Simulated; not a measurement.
# BaCeO3 (perovskite): zero-pressure volume and bulk modulus with LDA

One table from this session's results is given with a row withheld; the runs are named, their logs left out.

Computed with an electronic-structure code (DFT LDA, scalar-relativistic, plane waves, PAW, unless a step's input says otherwise).

1 further run of the same task is left out (it didn't finish). Runs told in other sessions of the task aren't counted.

### The structure to begin with

It takes space group Pm-3m (No. 221, cubic). The conventional cell has a = 4.377 Å, b = 4.377 Å, c = 4.377 Å, α = 90.00°, β = 90.00°, γ = 90.00°. Around Ba (site symmetry m-3m) lie 12 O at 3.10 Å. Ce (site symmetry m-3m) is surrounded by 6 O at 2.19 Å. O (site symmetry 4/mmm) has 2 Ce at 2.19 Å and 4 Ba at 3.10 Å in its first shell of neighbours.

Coordinates:

```xyz
5
Lattice="4.3770 0.0000 0.0000 0.0000 4.3770 0.0000 0.0000 0.0000 4.3770" Properties=species:S:1:pos:R:3 pbc="T T T"
Ba    0.0000    0.0000    0.0000
Ce    2.1885    2.1885    2.1885
O     0.0000    2.1885    2.1885
O     2.1885    2.1885    0.0000
O     2.1885    0.0000    2.1885
```

An earlier run on this cell at PBE gave 7.89 GPa at 16.771 Å³/atom (6×6×6 mesh), mesh gap 2.39 eV. The cell is compressed at this level.

The first run:

Input file input.yaml:

```yaml
crystal:
  lattice:
    - [4.3769977271, 0.0, 0.0]
    - [0.0, 4.3769977271, 0.0]
    - [0.0, 0.0, 4.3769977271]
  atoms:
    - { symbol: Ba, position: [0.0, 0.0, 0.0] }
    - { symbol: Ce, position: [0.5, 0.5, 0.5] }
    - { symbol: O, position: [0.0, 0.5, 0.5] }
    - { symbol: O, position: [0.5, 0.5, 0.0] }
    - { symbol: O, position: [0.5, 0.0, 0.5] }
basis:
  ecutwfc: 420
  ecutrho_ratio: 4
kpoints:
  mp_grid: { grid: [6, 6, 6] }
hamiltonian:
  xc: lda
scf:
  occupations: { method: gaussian, width: 0.05 }
output:
  forces: true
  stress: true
  eigenvalues: true
```

Run with:

```console
$ dft run input.yaml --threads 8 --pin off --max-ram 12288MiB --backend cpu --events-out ev --progress --plain --runs-dir out
```

Steps of the session up to this table: At the given cell; Stepping to 16.838 Å³/atom; Stepping to 16.783 Å³/atom; Volume × 0.98 of the new zero; Volume × 1.02 of the new zero; Volume × 0.96 of the new zero; Volume × 1.04 of the new zero.

One table of the session follows, with a row left open; its other results are not shown here.

It belongs to the step «Energy and pressure against volume». 

| volume (Å³/atom) | energy (meV/atom) | pressure (GPa) |
| --- | --- | --- |
| 16.111 | 11.75 | 5.81 |
| 16.447 | 2.86 | 2.75 |
| 16.783 | 0.00 | 0.00 |
| 17.118 | ? | ? |
| 17.454 | 10.17 | -4.71 |

Estimate the missing values for volume (Å³/atom) = 17.118.

Worked estimate for «energy (meV/atom)». A straight line through the neighbours (16.783, 0.00) and (17.454, 10.17) gives 0.00 + (10.17 − 0.00) × (17.118 − 16.783) / (17.454 − 16.783) = 5.08; a parabola fitted to 3 rows on both sides gives 2.43.

As computed: energy (meV/atom): 2.64; pressure (GPa): -2.48. In «energy (meV/atom)» the line misses by +2.44 and the parabola by -0.21.

Wall times with 5 atoms in the input, where recorded: PBE single point, 0.73 s; LDA single point (7 runs), 0.74 to 0.86 s each. They ran on 8 threads of Arm Neoverse V1. This isn't a like-for-like benchmark. The hosts were shared, so the times are rough. The program was a development build.
